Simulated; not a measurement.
MgTe built on the zincblende prototype, relaxed with r2SCAN in a PAW code: space group F-43m (No. 216), cubic; a = 6.466 Å in the conventional setting, 33.80 Å³ an atom. Mg is surrounded by 4 Te at 2.80 Å; Te is surrounded by 4 Mg at 2.80 Å. It was then strained (epitaxial in the plane normal to [111]), atoms relaxed again within the symmetry left. Unstrained, HSE06 gives 3.267 eV (Γ, 6×6×6 mesh), and the band edges keep their places in every row. The normal direction was relaxed to zero stress. Only one sign of strain is shown, since it lowers the symmetry, and equivalent edge states can then move with another slope on the other side. Stress is positive in compression. Note: simulated data, non-magnetic, for a generated structure that need not be the stable one.

Axes as in this cell:
```
Mg Te
1.0
     0.00000    3.23311    3.23311
     3.23311    0.00000    3.23311
     3.23311    3.23311    0.00000
Mg Te
1 1
Direct
  0.00000 0.00000 0.00000
  0.25000 0.25000 0.25000
```

| strain (%) | ε | ΔE_g, HSE06 (eV) | Δin-plane stress (σ_xx − σ_xy), r2SCAN (GPa) |
| --- | --- | --- | --- |
| +1.0 | +0.0100 | -0.133 | -0.67 |
| +2.0 | +0.0200 | -0.266 | -1.31 |
| +2.26 | +0.0226 | -0.300 | -1.46 |
| +4.0 | +0.0400 | -0.523 | -2.51 |

Question: Fit ΔE_g = a x + b x² to these rows by least squares, with x = ε.

Answer: The normal equations take Σx² = 2.611e-03, Σx³ = 8.454e-05, Σx⁴ = 2.991e-06, ΣxΔE = -3.435e-02 and Σx²ΔE = -1.110e-03, and give a = -13.49 eV, b = +10.3 eV; the largest residual is 0.001 eV.

Question: Fit the change of in-plane stress (σ_xx − σ_xy) in the same way.

Answer: Δin-plane stress (σ_xx − σ_xy) = -67.8 x + (128) x² GPa. The slope, 68 GPa, is the biaxial modulus of the film.

Question: Predict the withheld row at +3.0 % (x = +0.0300).

Answer: ΔE_g ≈ -13.49 × (+0.0300) + (10.3) × (+0.0300)² = -0.395 eV, and Δin-plane stress (σ_xx − σ_xy) ≈ -1.92 GPa. The runs give -0.396 eV and -1.92 GPa, off by -0.001 eV and 0.00 GPa.

No spin-orbit coupling is included; it can move band edges with weight on the heavy atoms by tenths of an eV.

Wall-clock times with 2 atoms in the input: r2SCAN single point (6 runs), 4.9 to 8.8 s each on 2 to 4 threads; HSE06 single point (6 runs), 24 to 83 s each on 2 to 4 threads, plus one NVIDIA H100 GPU for 3 of the runs. They ran on 2 to 4 threads of AMD EPYC 7R13 (Zen 3) or Arm Neoverse V2 (where recorded), plus one NVIDIA H100 GPU for 3 of the runs. Launch command of the longest: `dft run input.yaml --threads 2 --pin off --max-ram 2211MiB --backend cpu --events-out ev --progress --plain --runs-dir out`. Each time covers all that its run computed. Some hosts were shared, and the program was a development build.
